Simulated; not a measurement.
## Two states of CrClO

```
Cr O Cl
1.0
     3.71822   -0.08321    0.00949
    -0.06962    2.95659    0.03723
     0.02054    0.09631    7.90523
Cr O Cl
2 2 2
Cartesian
  1.0361 0.7889 0.8343
  2.8222 2.1430 7.1868
  0.7878 2.5075 7.7941
  2.7227 0.6956 0.4808
  0.9067 2.2444 2.6981
  2.8475 0.9033 5.4013
```

Method: r2SCAN; PAW, plane waves to 500 eV, 5×6×3 Γ-centred mesh, tetrahedron occupations, atoms fixed.

State A: Cr1 up, Cr2 down (collinear spin). State B: Cr1 up, Cr2 up (collinear spin).

Task: Which state is lower, and how do they differ?

Result: State A is lower by 22.3 meV an atom at zero smearing.

```csv
state,free energy (meV/atom),largest moment in a small sphere (μB),net moment (μB/cell),gap on mesh (eV),pressure (GPa),largest force (eV/Å)
A,0.0,2.12,0.00,1.45,27.0,9.24
B,22.3,2.28,6.00,1.15,28.6,9.77
```

Origin: a cell with some sites substituted, so it need not be a known compound. Caveats: empty levels are not fully converged; an odd or shifted mesh can miss the band edges, so this level's true gap may be smaller; atoms or cell far from equilibrium; forces and stress under tetrahedra may miss the slope of the energy.

Of two timed runs behind this (inputs of 6 atoms), the shorter needed 2.4 min of wall time and the longer 2.5 min, on one thread (processor not recorded). The program was a development build.
